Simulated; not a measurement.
**What strain does to Li2O (antifluorite)**

Li2O (antifluorite), relaxed with r2SCAN in a PAW code. The symmetry is Fm-3m (No. 225, cubic); a = 4.573 Å in the conventional setting, 7.97 Å³ an atom. O is surrounded by 8 Li at 1.98 Å; Li is surrounded by 4 O at 1.98 Å.

The axes x, y and z are those of this cell:
```yaml
crystal:
  lattice:
    - [0.00000, 2.28637, 2.28637]
    - [2.28637, 0.00000, 2.28637]
    - [2.28637, 2.28637, 0.00000]
  atoms:
    - { symbol: O, position: [0.00000, 0.00000, 0.00000] }
    - { symbol: Li, position: [0.25000, 0.25000, 0.25000] }
    - { symbol: Li, position: [0.75000, 0.75000, 0.75000] }
```

Unstrained: With PBE the valence top lies at Γ and the conduction bottom at X, 5.050 eV higher; the smallest vertical gap, at Γ, is 5.493 eV. r2SCAN gives an indirect gap of 5.767 eV, from Γ to X; the least direct gap is 6.204 eV at Γ. The HSE06 gap is indirect, 6.654 eV (Γ to X), below the direct gap of 7.161 eV at Γ. Meshes: PBE 10×10×10, r2SCAN 10×10×10, HSE06 6×6×6. Strains are changes of length per length, and xy shears are angles. After each strain the atoms were relaxed again with r2SCAN within the symmetry that the strain leaves, so tilts or polar shifts that break it weren't tested; points keep the names that they have in the unstrained zone. The values are computed, spin-unpolarised, and not measurements.

Changes of the least gap in eV (an overlap counts as a negative gap):

| strain | volume change (%) | space group | PBE | r2SCAN | HSE06 | energy rise, r2SCAN (meV/atom) |
| --- | --- | --- | --- | --- | --- | --- |
| isotropic -2.5 % on every length | -7.3 | Fm-3m | +0.146 | +0.161 | +0.177 | 13.1 |
| epitaxial +1.5 % in the xy plane, free normal strain -0.27 % | +2.7 | I4/mmm | -0.120 | -0.127 | -0.134 | 2.6 |
| isotropic +3.0 % on every length | +9.3 | Fm-3m | -0.199 | -0.238 | -0.213 | 16.1 |
| uniaxial -0.5 % along x | -0.5 | I4/mmm | -0.011 | -0.010 | -0.010 | 0.1 |
| xy shear, engineering strain (angle) +0.5 % | 0.0 | Immm | -0.006 | -0.006 | -0.005 | 0.0 |

Isotropic -2.5 % on every length. HSE06: the gap goes from 6.654 to 6.831 eV (+0.177 eV). Stress change with r2SCAN, compression positive: xx +7.67, yy +7.67, zz +7.67 GPa. For HSE06, dE_g/d ln V = -2.3 eV over this step.

Epitaxial +1.5 % in the xy plane, free normal strain -0.27 %. HSE06: the gap goes from 6.654 to 6.520 eV (-0.134 eV); with r2SCAN the top three valence levels at Γ, degenerate before, become 1+2 from the top over 52 meV. Stress change with r2SCAN, compression positive: xx -3.36, yy -3.36, zz -0.02 GPa.

Isotropic +3.0 % on every length. PBE: the gap goes from 5.050 to 4.851 eV (-0.199 eV); it turns from indirect (Γ → X) to direct (Γ). r2SCAN: the gap goes from 5.767 to 5.529 eV (-0.238 eV); it turns from indirect (Γ → X) to direct (Γ). HSE06: the gap goes from 6.654 to 6.441 eV (-0.213 eV). Stress change with r2SCAN, compression positive: xx -6.50, yy -6.50, zz -6.50 GPa. For HSE06, dE_g/d ln V = -2.4 eV over this step.

Uniaxial -0.5 % along x, other directions held. HSE06: the gap goes from 6.654 to 6.644 eV (-0.010 eV); with r2SCAN the top three valence levels at Γ, degenerate before, become 1+2 from the top over 16 meV. Stress change with r2SCAN, compression positive: xx +1.10, yy +0.11, zz +0.11 GPa.

Xy shear, engineering strain (angle) +0.5 %. HSE06: the gap goes from 6.654 to 6.649 eV (-0.005 eV); with r2SCAN the top three valence levels at Γ, degenerate before, become 1+1+1 from the top over 12 meV. Stress change with r2SCAN, compression positive: xx 0.00, yy 0.00, zz 0.00, xy -0.32 GPa.

The meshes of the hybrids are coarse, so their gaps aren't converged to the digits shown.

The splittings at Γ are without spin-orbit coupling, which regroups them where it is of like size or larger.

Wall time of the runs with 3 atoms in the input: PBE single point (6 runs), 1 to 1.9 s each; r2SCAN single point (6 runs), 2.1 to 4.9 s each; HSE06 single point (6 runs), 31 to 39 s each. They ran on 2 threads (processor not recorded). This isn't a like-for-like benchmark. The program was a development build.
